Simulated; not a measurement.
## What strain does to BeBr2 (CdCl2 type)

BeBr2, CdCl2 type, relaxed with r2SCAN+rVV10. Space group R-3m (No. 166), trigonal; conventional cell a = 3.486 Å, c = 18.339 Å, 21.44 Å³ an atom. Around Be lie 6 Br at 2.43 Å; around Br lie 3 Be at 2.43 Å.

The axes x, y and z are those of this cell:
```
CELL_PARAMETERS angstrom
1.74279 1.00620 6.11286
-1.74279 1.00620 6.11286
0.00000 -2.01240 6.11286
ATOMIC_POSITIONS crystal
Be 0.00000 0.00000 0.00000
Br 0.25883 0.25883 0.25883
Br 0.74117 0.74117 0.74117
```

Unstrained: r2SCAN gives an indirect gap of 4.502 eV, from k = (0.224, 0.352, 0.352) to F; the least direct gap is 4.931 eV at F. With HSE06 the valence top lies at k = (0.224, 0.352, 0.352) and the conduction bottom at F, 5.022 eV higher; the smallest vertical gap, at F, is 5.472 eV. Meshes: r2SCAN 8×8×8, HSE06 6×6×6. Strains are changes of length per length, and xy shears are angles. After each strain the atoms were relaxed again with r2SCAN+rVV10 within the symmetry that the strain leaves, so tilts or polar shifts that break it weren't tested; points keep the names that they have in the unstrained zone. These are computed values for a spin-unpolarised cell that may be hypothetical; none is a measurement.

Changes of the least gap in eV (an overlap counts as a negative gap):
```json
{"strain": "xy shear, engineering strain (angle) +1.12 %", "volume change (%)": "0.0", "space group": "P-1", "r2SCAN": "-0.038", "HSE06": "-0.039"}
```

Xy shear, engineering strain (angle) +1.12 %. HSE06: the gap goes from 5.022 to 4.983 eV (-0.039 eV); the edges go from (0.224, 0.352, 0.352) → F to (0.224, 0.357, 0.357) → F.

Spin-orbit coupling is left out.

Where an edge lies off the special points, it is a point of the mesh or the k point where a search put PBE's edge or least direct gap, reused for the other functionals, whose own edges may lie a little apart.

Coordinates of k points refer to the reciprocal vectors of the primitive cell of the runs.

Run times: 8 timed runs behind this (inputs of 3 atoms) needed 1.8 to 88 s of wall time each (median 18 s), on 2 to 4 threads of Arm Neoverse V2. Among them: PBE band structure, 1.8 s on 2 threads; r2SCAN single point (2 runs), 4 to 8.4 s each on 2 to 4 threads; r2SCAN+rVV10 relaxation, 27 s on 2 threads; HSE06 single point (2 runs), 86 to 88 s each on 2 to 4 threads. Launch command of the longest: `dft run input.yaml --threads 2 --pin off --max-ram 2211MiB --backend cpu --events-out ev --progress --plain --runs-dir out`. This isn't a like-for-like benchmark. The hosts were shared with other jobs. The program was a development build.
